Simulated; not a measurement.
input.yaml:

```yaml
crystal:
  lattice:
    - [-1.6989454926, 1.6989454926, 5.0703409766]
    - [1.6989454926, -1.6989454926, 5.0703409766]
    - [1.6989454926, 1.6989454926, -5.0703409766]
  atoms:
    - { symbol: Gd, position: [0.005886004, 0.0, 0.005886004], spin: 8.01 }
    - { symbol: Si, position: [0.2949290808, 0.2949290808, 0.0] }
    - { symbol: Si, position: [0.7050709192, 0.7050709192, 0.0] }
basis:
  ecutwfc: 420
  ecutrho_ratio: 4
kpoints:
  mp_grid: { grid: [12, 12, 12] }
hamiltonian:
  xc: pbe
  hubbard: { sites: [{ species: Gd, l: f, u_eff: 6.0 }] }
scf:
  occupations: { method: gaussian, width: 0.05 }
  lower_state_search: "off"
output:
  forces: true
  stress: true
  eigenvalues: true
  populations: true
  hubbard: { sites: [{ species: Gd, l: f }] }
  write_density: true
  write_potential: true
  elf: true
  volumetric_format: npy
magnetization:
  spin_polarized: true
checkpoint:
  read: start.run
```

Launched as:
```sh
dft run input.yaml --threads 2 --pin off --max-ram 2662MiB --backend cpu --events-out ev --progress --plain --runs-dir out
```

The folder start.run holds the converged state of an earlier run on the same cell; the run starts from that state's density and uses only the symmetry operations that the state has.

This is a trial structure made by placing the elements on a prototype's sites, so it needn't be the stable form.

Question: About how long does the run take on 2 threads of Arm Neoverse V1, on a shared host, and how much memory does it need?

Answer: About 58 s, with a peak of 1.1 GiB.

What the program printed, in part:

```
Gd: projections on atomic orbitals take those of the free atom [Kr 4d10] 4f7 5s2 5p6 5d1 6s2, of charge +0.00 (hamiltonian.pseudopotentials.projection_atoms); the dataset's partial waves leave at most 2.5e-4 of an orbital's norm unspanned inside its sphere
Si: projections on atomic orbitals take those of the free atom [Ne] 3s2 3p2, of charge +0.00 (hamiltonian.pseudopotentials.projection_atoms); the dataset's partial waves leave at most 6.1e-8 of an orbital's norm unspanned inside its sphere
Pseudopotentials: kind: paw
Pseudopotential: Gd, paw, valence charge 18, recommended cutoff 420 eV (normal), Gd.paw
Pseudopotential: Si, paw, valence charge 4, recommended cutoff 420 eV (normal), Si.paw
Crystal: 3 atoms, lattice volume = 58.540 Å³
Basis set: ecut = 420 eV, 1169 PW (Γ), FFT grids on a1+a3, a2+a3, a3, exchange–correlation on 48×48×80 points (8 copies of the dense FFT grid, shifted against one another)
Bands: 22, of which v1, the nominal top of the filled ones, is band 13 counted from 1 (12 counted from 0)
Symmetry: 4 space group operations
Space group: Imm2 (ITA 44), of the structure as read, at distance tolerance 3.9e-5 Å
Magnetic group: BNS 44.229 (UNI 327), of the structure as read, at distance tolerance 3.9e-5 Å
k-points: 280 of 1728 (time reversal used)
Initial density: read from a saved state, or passed on in memory by an earlier SCF of this step, an earlier step, the calling program or the single point that the run made first, carried with its atoms to this geometry
Starting moments: Σ|m| = 8.01 μB on 1 of 3 sites; this step starts from the density that it was given
Initial wavefunctions: pseudopotential atomic-orbital guess
Functional: x = pbe(κ = 0.804, μ = 0.21951), c = pbe(β = 0.06672)
iter 1 solved again at ethr=8.89e-6 eV; its pass at ethr=3.10e-3 eV (dr2=2.31e-3 eV) is discarded
```

SCF trace (energy estimate counted from the last row):
```tsv
iteration	ΔE (eV)	density residual (eV)	M (μB)
1	0.021	2.29e-3	7.651
2	0.011	1.03e-3	7.651
3	-8.0e-06	2.96e-5	7.651
4	-1.0e-06	1.84e-6	7.651
5	-1.0e-06	6.21e-7	7.651
6	0.000	5.22e-8	7.651
```

```
SCF 1 converged in 6 iterations: F = -10604.704447 eV  dr2 = 5.22e-8
SCF converged after 6 iterations
Magnetization: 7.6507 μB (16.8253 up, 9.1747 down)
Absolute magnetization: 7.7448 μB (∫|ρ↑−ρ↓|, with the PAW one-centre terms)
Per-site moments (μB) at R_I (Å): [(7.28574, 1.23373), (-0.01256, 1.05999), (-0.01256, 1.05999)]
Free energy (F): -10604.704447 eV
E sigma→0 (E₀):  -10604.703508 eV
Entropy (-TS):   -0.001878 eV (-0.626 meV/atom)
Fermi energy:    12.087015 eV
--- Per-component energies (eV) ---
  E_band       = -5.136658
  E_kinetic    = 488.580603
  E_local      = -2369.106245  (includes V_loc(G=0)·N_el)
  E_nonlocal   = 334.879700
  E_hartree    = 1008.445790
  E_xc         = -346.967027
  E_vxc        = -350.826302  (∫ρ·V_xc dr)
  E_hubbard    = 0.079397  (on-site DFT+U / exact-exchange correction)
  E_vhub       = -20.885862  (the Hubbard potential's part of the band-sum identity)
  E_paw        = -7471.667525  (= ΣΔE_a)
  E_vpaw       = -104.668473  (= ΣTr[D̂ρ^β])
  E_aug_tail   = 0.000013  (compensation charges beyond the density's cutoff)
  E_ewald      = -2248.947275
  E_smearing   = -0.001878  (= −TS)
--- Forces (eV/Å), atoms counted from 1 ---
  atom   1  Gd     0.00000000    -0.02761642     0.00000000
  atom   2  Si     0.00000000     0.01384905    -0.00303184
  atom   3  Si     0.00000000     0.01384905     0.00303184
--- Stress (GPa, compression-positive) ---
        0.026593       0.000000       0.000000
        0.000000       0.018935       0.000000
        0.000000       0.000000      -0.086836
  P = ⅓ Tr σ = -0.0138 GPa (-0.138 kbar)
--- Löwdin populations: 3 sites ---
  site symbol       q [e]    m [muB]
     0     Gd     17.8090     7.6761
     1     Si      4.0350    -0.0175
     2     Si      4.0350    -0.0175
--- Occupation matrices: 1 shell (run DFT+U table (all-electron-ortho-atomic); ε = 1.43e-5) ---
  Gd0 f_4F up     Tr n = 6.9942  λ = 0.999 0.999 0.999 0.999 0.999 1.000 1.000
  Gd0 f_4F dn     Tr n = 0.0207  λ = 0.001 0.001 0.002 0.003 0.003 0.005 0.006
```

In short (PBE+U): pressure 0.0 GPa, gap on the mesh zero (metallic), site spin moments Gd 7.29 μB, largest force component 0.028 eV/Å.

Scalar-relativistic only: spin–orbit splittings of the heavy atoms' levels are missing. Site moments are of spin, integrated over atomic spheres. The moments were started parallel, and the real magnetic order may be another.
